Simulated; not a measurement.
input.yaml

```yaml
crystal:
  lattice:
    - [-1.3942485114, 1.3942485114, 1.3942485114]
    - [1.3942485114, -1.3942485114, 1.3942485114]
    - [1.3942485114, 1.3942485114, -1.3942485114]
  atoms:
    - { symbol: Cr, position: [0.0, 0.0, 0.0] }
hamiltonian:
  xc: lda
  pseudopotentials:
    kind: paw
    paw:
      Cr: "pseudopotentials/Cr.paw"
basis:
  ecutwfc: 200
  fft_grid_basis: typed
kpoints:
  mp_grid: { grid: [16, 16, 16], shift: [0, 0, 0] }
magnetization:
  spin_polarized: false
scf:
  occupations: { method: fermi_dirac, width: 0.1 }
  lower_state_search: "off"
output:
  stress: true
```

and its output:

```
Warning: basis.ecutwfc = 200 eV is below the records' recommended 420 eV, and the density's cutoff is lower with it unless basis.ecutrho_ratio is high enough to keep the records' density cutoff: compare with a run at a higher cutoff
Warning: the record states the generating functional pbe (its physics header spells it `PBE`), which answers neither for hamiltonian.xc's functional nor for the lda family's — results may be inconsistent (PPs are generated against a specific XC)
Engine: dft, aarch64-unknown-linux-gnu
Pseudopotentials: kind: paw
Pseudopotential: Cr, paw, valence charge 14, recommended cutoff 420 eV (normal) 
Functional definition: SPW92
  exchange = slater_x
  correlation = pw_c
Crystal: 1 atoms, lattice volume = 10.841 Å³
Basis set: ecut = 200 eV, 79 PW (Γ)
Bands: 11, of which v1, the nominal top of the filled ones, is band 7 counted from 1 (6 counted from 0)
Symmetry: 48 space group operations
Space group: Im-3m (ITA 229), of the structure as read, at distance tolerance 2.2e-5 Å
k-points: 145 of 4096
Non-local potential: Cr, projectors of the file, l = 0: 3, l = 1: 2, l = 2: 3, l = 3: 1
PAW form: soft (Blöchl's): semilocal exchange-correlation on the pseudo side does not see the compensation charge
PAW frozen core: Cr, regenerated for the run's functional, and the local potential with it (the file was generated under x = pbe(κ = 0.804, μ = 0.2195149727645171), c = pbe(β = 0.06672455060314922))
PAW one-centre angular grid: Cr, 590 points (default); XC on 64 Gauss nodes
Initial density: superposition of atomic densities (neutral atoms: chi_scale 0, normalization atom), corrected by the library's trained network
Initial wavefunctions: pseudopotential atomic-orbital guess
Functional: x = slater, c = lda
SCF iter   1: F=—  HF=-3316.317424 eV  |F-HF|=—  |Δ(HF+E_count)|=         —  Δρ=1.82e-1  dr2=1.80e0  ethr=1.77e-3  ⟨swp⟩=3.0  Hψ=7160  notcnv=0
SCF iter   2: F=—  HF=-3314.968546 eV  |F-HF|=—  |Δ(HF+E_count)|=    1.35e0  Δρ=7.63e-2  dr2=5.40e-1  ethr=1.77e-3  ⟨swp⟩=2.0  Hψ=4348  notcnv=0  defer=2
SCF iter   3: F=—  HF=-3314.840506 eV  |F-HF|=—  |Δ(HF+E_count)|=   1.28e-1  Δρ=2.17e-2  dr2=3.36e-2  ethr=1.77e-3  ⟨swp⟩=2.0  Hψ=2738  notcnv=0  defer=2
SCF iter   4: F=—  HF=-3314.807727 eV  |F-HF|=—  |Δ(HF+E_count)|=   3.28e-2  Δρ=1.58e-3  dr2=9.57e-5  ethr=2.40e-4  ⟨swp⟩=2.7  Hψ=2594  notcnv=0  defer=2
SCF iter   5: F=—  HF=-3314.807697 eV  |F-HF|=—  |Δ(HF+E_count)|=   3.03e-5  Δρ=1.82e-4  dr2=2.11e-6  ethr=6.83e-7  ⟨swp⟩=2.0  Hψ=2512  notcnv=0  defer=2
SCF iter   6: F=-3314.807697 eV  HF=-3314.807697 eV  |F-HF|=1.34e-10  |Δ(HF+E_count)|=   4.18e-7  Δρ=4.28e-6  dr2=4.17e-10  ethr=7.14e-10  ⟨swp⟩=4.0  Hψ=4536  notcnv=0
SCF 1 converged in 6 iterations: F = -3314.807697 eV  dr2 = 4.17e-10
SCF converged after 6 iterations
Free energy (F): -3314.807697 eV
Harris-Foulkes:  -3314.807697 eV  (|F-HF|=1.34e-10)
Internal energy: -3314.778591 eV  (E = F + TS)
E sigma→0 (E₀):  -3314.793144 eV
Entropy (-TS):   -0.029105 eV (-29.105 meV/atom)
Fermi energy:    20.045381 eV
--- Per-component energies (eV) ---
  E_band       = -149.172892
  E_kinetic    = 363.169151
  E_local      = -1115.360548  (includes V_loc(G=0)·N_el)
  E_nonlocal   = 89.168034
  E_hartree    = 485.154243
  E_xc         = -142.298558
  E_vxc        = -182.653370  (∫ρ·V_xc dr)
  E_paw        = -1153.288166  (= ΣΔE_a)
  E_vpaw       = -273.810732  (= ΣTr[D̂ρ^β])
  E_aug_tail   = 0.006691  (compensation charges beyond the density's cutoff)
  E_ewald      = -1841.694563
  E_core_change = 0.365125  (= ΣΔE_core)
  E_smearing   = -0.029105  (= −TS)
  E_closure    = -0.000000  (closes the sum)
  Σ components = -3314.807697   (vs F -3314.807697, Δ=0.00e0)
--- Stress (GPa, compression-positive) ---
      -55.914272      -0.000000       0.000000
        0.000000     -55.914272       0.000000
       -0.000000       0.000000     -55.914272
  P = ⅓ Tr σ = -55.9143 GPa (-559.143 kbar)
```

Command:

```sh
dft run input.yaml --threads 2 --pin off --max-ram 5120MiB --backend cpu --events-out ev --progress --plain --runs-dir out
```

On 2 threads of Arm Neoverse V1 (shared host) this took about 0.59 s of wall time and 0.97 s of CPU time, with 0.25 GiB at the peak.
